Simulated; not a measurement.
Pressure against volume in Os3Au

The structure comes from a generated guess, relaxed at this level; another structure or a mixture of phases may lie lower.

Theory: DFT PBE, scalar-relativistic, plane waves, PAW. The final run on the 4-atom cell used 420 eV, a Γ-centred 14×14×6 mesh, 0.10 eV smearing and no spin polarisation.

```
CELL_PARAMETERS angstrom
2.76143 0.00000 0.00000
0.00000 2.76143 0.00000
0.00000 0.00000 7.93962
ATOMIC_POSITIONS crystal
Os 0.50000 0.50000 0.23345
Os 0.00000 0.00000 0.00000
Os 0.50000 0.50000 0.76655
Au 0.00000 0.00000 0.50000
```

The cell was set to several volumes, with shape and atoms relaxed at each where symmetry leaves them free. Pressure is positive in compression, and energies count from the lowest row. No row has a gap on its mesh.

| row | V (Å³/atom) | P (GPa) | ΔE (meV/atom) |
| --- | --- | --- | --- |
| 1 | 13.320 | 52.97 | 262.1 |
| 2 | 13.774 | 35.80 | 137.2 |
| 3 | 14.228 | ? | ? |
| 4 | 14.682 | 9.71 | 13.1 |
| 5 | 15.136 | -0.03 | 0.0 |
| 6 | 15.590 | -8.01 | 11.9 |
| 7 | 16.044 | -14.44 | 44.2 |
| 8 | 16.649 | -20.89 | 111.8 |

Problem. Find B = −V·ΔP/ΔV from rows 4 and 6 and from rows 1 and 2, and from the two its slope B′ and its value B0 at zero pressure.

Solution. Rows 4 and 6 give −(14.682 + 15.590)/2 × (-8.01 − (9.71))/(15.590 − 14.682) = 295.4 GPa at a mean pressure of 0.85 GPa. Rows 1 and 2 give −(13.320 + 13.774)/2 × (35.80 − (52.97))/(13.774 − 13.320) = 512.3 GPa at a mean pressure of 44.38 GPa. So B′ = (512.3 − 295.4)/(44.38 − (0.85)) = 4.98 and B0 = 295.4 − 4.98 × (0.85) = 291.2 GPa. A third-order Birch–Murnaghan fit to all the energies gives B0 = 291.3 GPa and B′ = 5.6.

Problem. Estimate the pressure and energy of row 3.

Solution. From row 5, V0 = 15.136 × (1 + (-0.03)/291.2) = 15.134 Å³/atom. Murnaghan's form P = (B0/B′)·[(V0/V)^B′ − 1] gives (291.2/4.98) × [(15.134/14.228)^4.98 − 1] = 21.05 GPa; the computed pressure is 21.53 GPa, so the estimate is off by -0.48 GPa. The work of compression from row 4, with the mean of the two pressures, gives ΔE = 13.1 + (21.05 + 9.71)/2 × (14.682 − 14.228)/160.2 × 1000 = 56.7 meV/atom (1 eV/Å³ = 160.2 GPa); the computed value is 56.7 meV/atom.

These runs have no spin–orbit coupling, which can matter for Au and Os. All volumes keep the k mesh of the relaxed cell. A later test with randomly moved atoms came back to the same energy, though modes that don't fit the test's cell weren't probed.

Wall times with 4 atoms in the input, where recorded: PBE cell relaxation (2 runs), 25 to 90 s each; PBE fixed-volume relaxation (7 runs), 55 to 80 s each. They ran on one thread of Arm Neoverse V2. Launch command: `dft run input.yaml --threads 1 --pin off --max-ram 2560MiB --backend cpu --events-out ev --progress --plain --runs-dir out`. Each time covers all that its run computed. The hosts were shared, and the program was a development build.
